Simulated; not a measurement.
PtI3: from a trial structure to a relaxed crystal

Level of theory: DFT PBE, scalar-relativistic, plane waves, PAW. Cutoff 420 eV, Γ-centred k mesh, Gaussian smearing, no spin polarisation in the final step.

PtI3 was placed on the AlF3 structure type (R-3c, No. 167), with Pt in place of Al, I in place of F, at a guessed volume.

```
Pt I
1.0
     3.69459    2.13307    6.21756
    -3.69459    2.13307    6.21756
     0.00000   -4.26614    6.21756
Pt I
2 6
Direct
  0.50000 0.50000 0.50000
  0.00000 0.00000 0.00000
  0.17750 0.32250 0.75000
  0.75000 0.17750 0.32250
  0.32250 0.75000 0.17750
  0.82250 0.67750 0.25000
  0.25000 0.82250 0.67750
  0.67750 0.25000 0.82250
```

Cell and atoms relax at zero pressure; the relaxation can't lower the symmetry of the start. After a coarse first stage the cell is made exact in the group found at 0.06 Å.

The zero of energy is the elements' standard structures at the same level; no fitted shifts are applied.

Task: What does it relax into?

Result: It keeps R-3c (No. 167). The result has the AlF3 structure. Conventional cell: a = 7.009 Å, c = 18.944 Å. Pt is coordinated by 6 I at 2.77 Å; around I lie 2 Pt at 2.77 Å.

```xyz
8
Lattice="3.5046 2.0234 6.3148 -3.5046 2.0234 6.3148 0.0000 -4.0468 6.3148" Properties=species:S:1:pos:R:3 pbc="T T T"
Pt    0.0000    0.0000    9.4721
Pt    0.0000    0.0000    0.0000
I    -1.0458   -2.0234    7.8934
I     2.2752    0.1060    7.8934
I    -1.2294    1.9174    7.8934
I     1.0458    2.0234   11.0508
I    -2.2752   -0.1060   11.0508
I     1.2294   -1.9174   11.0508
```

Task: What are its volume, energy, density and gap?

Result: The volume per atom is 33.58 Å³ and the density is 7.12 g/cm³. The energy over the elements is -0.03 eV/atom. The gap on the 6×6×6 mesh is 0 eV (a metal).

The final run used a 6×6×6 mesh on its 8-atom cell and 0.10 eV smearing. The k mesh leaves about 4 meV/atom of noise in metals. Spin–orbit coupling is left out. A structure relaxed within its symmetry needn't be a true minimum.

Cost: 3 runs of about 5.1 core-minutes in all, on Intel Xeon Platinum 8375C (Ice Lake) (shared hosts).